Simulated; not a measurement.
Method: DFT PBE, scalar-relativistic, plane waves, PAW. All cells share a 420 eV cutoff and Γ-centred k meshes spaced at most about 0.3 Å⁻¹ (about 0.25 or finer for metals, 2π included). Collinear spin in cells that started with moments and kept them past the coarse steps, no spin elsewhere.

Each of these unrelaxed guesses is relaxed in cell and atoms within its symmetry. A guess keeps its type if space group and coordination stay and the shape of the cell changes little (axis ratios within about 15 %, angles within 6°); the volume may change.

1. BiSb4O

Space group P6/mmm (No. 191). a = 4.277 Å, b = 4.277 Å, c = 8.651 Å, α = 90.00°, β = 90.00°, γ = 120.00°
| atom | site | symmetry | x | y | z |
| --- | --- | --- | --- | --- | --- |
| Sb | 4h | 3m. | 0.3333 | 0.6667 | 0.7666 |
| Bi | 1a | 6/mmm | 0.0000 | 0.0000 | 0.0000 |
| O | 1b | 6/mmm | 0.0000 | 0.0000 | 0.5000 |

2. Al3CrB (collinear spin from parallel moments)

Space group P4/mbm (No. 127). a = 5.643 Å, b = 5.643 Å, c = 4.068 Å, α = 90.00°, β = 90.00°, γ = 90.00°
```tsv
atom	site	symmetry	x	y	z
Al	4g	m.2m	0.8011	0.6989	0.0000
Al	2b	4/m..	0.0000	0.0000	0.5000
Cr	2c	m.mm	0.0000	0.5000	0.5000
B	2a	4/m..	0.5000	0.5000	0.0000
```

Question: Which guesses survive the relaxation?

Answer: Guess 2 keeps its type.

```tsv
guess	kept	start group	end group	V start (Å³/atom)	V end	b/a and c/a, end over start	nearest neighbours start	nearest neighbours end
1	no	P6/mmm	P6/mmm	22.8	24.7	1.00, 0.56	Bi 12, O 12, Sb 3	Bi 14, O 14, Sb 5
2	yes	P4/mbm	P4/mbm	13.0	15.1	1.00, 1.13	Al 2, B 6, Cr 8	Al 2, B 6, Cr 8
```

Neighbours count within 15 % of an atom's shortest distance; end groups are read at 0.02 Å (0.05 Å in metals).

These runs have no spin–orbit coupling, which can matter for Bi and Sb. A magnetic state wasn't ruled out in cells without spin, among them BiSb4O P6/mmm. Another magnetic order may lie lower. Cells relaxed within their symmetry can be saddle points.

Time and hardware: of two of the runs behind this (PBE cell relaxation; inputs of 6 to 10 atoms), the shorter needed 2.2 min of wall time and the longer 2.4 min, on one thread of Intel Xeon 6975P-C (Granite Rapids) or Intel Xeon Platinum 8259CL (Skylake/Cascade Lake). Launch command: `dft run input.yaml --threads 1 --pin off --max-ram 2560MiB --backend cpu --events-out ev --progress --plain --runs-dir out`. The hosts were shared with other jobs. The program was a development build.
